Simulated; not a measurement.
Put LiV2O5 in P6/mmm (No. 191): Li on 1a; V on 2d; O on 2c and 3g. Recipe of this trial structure of LiV2O5: 5-connected net, bridging atoms on its edges, guests in its cages (guest Li).

These are results of an electronic-structure code, DFT PBE, scalar-relativistic, plane waves, PAW, not measurements. Cutoff 420 eV, Γ-centred mesh, Gaussian smearing, no spin polarisation.

The zero of energy is the elements' standard structures at the same level (O₂ as a molecule); no fitted shifts are applied.

Task: Which cell and coordinates does it relax to?

Result:

Space group P6/mmm (No. 191). a = 6.183 Å, b = 6.183 Å, c = 3.718 Å, α = 90.00°, β = 90.00°, γ = 120.00°
| atom | site | symmetry | x | y | z |
| --- | --- | --- | --- | --- | --- |
| Li | 1a | 6/mmm | 0.0000 | 0.0000 | 0.0000 |
| V | 2d | -6m2 | 0.3333 | 0.6667 | 0.5000 |
| O | 2c | -6m2 | 0.3333 | 0.6667 | 0.0000 |
| O | 3g | mmm | 0.0000 | 0.5000 | 0.5000 |

Around Li lie 18 O at 3.57–3.61 Å and 2 Li at 3.72 Å (long contacts); V has 5 O at 1.78–1.86 Å; O on a site of symmetry -6m2 is surrounded by 2 V at 1.86 Å, 6 O at 2.58 Å, 3 Li at 3.57 Å and 5 O at 3.57–3.72 Å; O on a site of symmetry mmm is surrounded by 2 V at 1.78 Å, 4 O at 2.58 Å, 4 O at 3.09 Å and 4 Li at 3.61 Å. Another local minimum with the same sites may exist.

Task: Where does its energy lie, and is it a metal?

Result: The formation energy is −1.94 eV/atom and the gap on the 6×6×10 mesh of the 8-atom cell is 0 eV (a metal). It lies below the elements, which doesn't yet make it stable against other compounds or structures.

The last run used Gaussian smearing of 0.10 eV. In such compounds of V a zero gap at this level may well be an artefact, since no Hubbard U is applied. An odd number of electrons in the primitive cell allows no gap without spin; a larger cell or a magnetic state could open one. Trial moments died out on the coarse mesh, so the last step has no spin; another magnetic start might hold. A structure relaxed within its symmetry needn't be a true minimum.

Wall times with 8 atoms in the input, where recorded: PBE single point, 14 s; PBE cell relaxation (3 runs), 10 s to 1.7 min each. They ran on one thread of Arm Neoverse V2. Launch command: `dft run input.yaml --threads 1 --pin off --max-ram 2560MiB --backend cpu --events-out ev --progress --plain --runs-dir out`. This isn't a like-for-like benchmark. The hosts were shared, and the program was a development build.
